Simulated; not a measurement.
Fixed-spin-moment curve of Sc2FeF9

The cell (12 atoms) is Sc2FeF9 as a small unrelaxed cell with one substitutional d or f atom. One Sc of COD entry 7230297 is replaced by Fe, with no charge compensation.

```xyz
12
Lattice="7.8163 0.0000 0.0000 -3.9082 6.7691 0.0000 0.0000 0.0000 4.0115" Properties=species:S:1:pos:R:3 pbc="T T T"
F     0.0000    2.8803    0.0000
F     5.3219    1.4401    0.0000
F     1.4138    5.3290    0.0000
F     3.9082    3.8889    0.0000
F    -1.4138    5.3290    0.0000
F     2.4944    1.4401    0.0000
F     3.9082    0.0000    2.0057
F     1.9541    3.3846    2.0057
F    -1.9541    3.3846    2.0057
Sc    3.9082    0.0000    0.0000
Fe    1.9541    3.3846    0.0000
Sc   -1.9541    3.3846    0.0000
```

Numbers behind element symbols give the atom's place in this list.

The calculation used a development build ahead of 0.2.0, DFT, PBE+U, PAW, plane waves, scalar-relativistic.

| Setting | Value |
| --- | --- |
| Hubbard term (Dudarev form) | U − J = 5.8 eV on Fe d, on Löwdin-orthonormalised all-electron atomic orbitals |
| Plane-wave cutoff | 420 eV |
| k-point mesh | 2×2×4 (Γ-centred) |
| Occupations | Fermi–Dirac smearing, 0.01 eV |

The total moment includes the space between the atomic spheres.

A static U favours moments and orbital order; the result depends on U and need not be the measured state.

For a metal this mesh leaves errors of several meV/atom.

Each run fixes N↑ − N↓ and starts with that moment spread in parallel over the Fe atoms; no search for lower states follows. Energies are free energies per cell above the lowest run, the runs with a free moment included. Each row is one local solution, which need not be the lowest state at that M. The cell holds one magnetic atom, so only parallel order fits; orders in a larger cell may lie lower. The program warns that the SCF threshold is loose for stress, so pressures can be off by 0.1 GPa or more.

The run at M = 5.00 μB took 7 s on 4 threads of Arm Neoverse V2, with other jobs on the host, peak memory 0.81 GiB.

| fixed M (μB/cell) | F − F(lowest) (meV/cell) | moments of F8 Sc10 Fe11 Sc12 (μB) | pressure (GPa) |
| --- | --- | --- | --- |
| 1.00 | 2690 | -0.03 0.00 0.98 0.00 | -3.0 |
| 3.00 | 1619 | -0.16 0.00 3.01 0.00 | -0.4 |
| 5.00 | 0 | 0.14 0.00 4.16 0.00 | -0.3 |
| 7.00 | 7329 | 0.21 0.26 4.19 0.26 | 4.5 |

The lowest fixed-moment run is the one at M = 5.00 μB (0 meV). With the constraint released: “usual moment, free total moment [Fe11 4.00 μB]” ends at 5.00 μB, 0 meV; “usual moment scaled by 0.1, free total moment [Fe11 0.40 μB]” ends at 1.00 μB, 2690 meV.
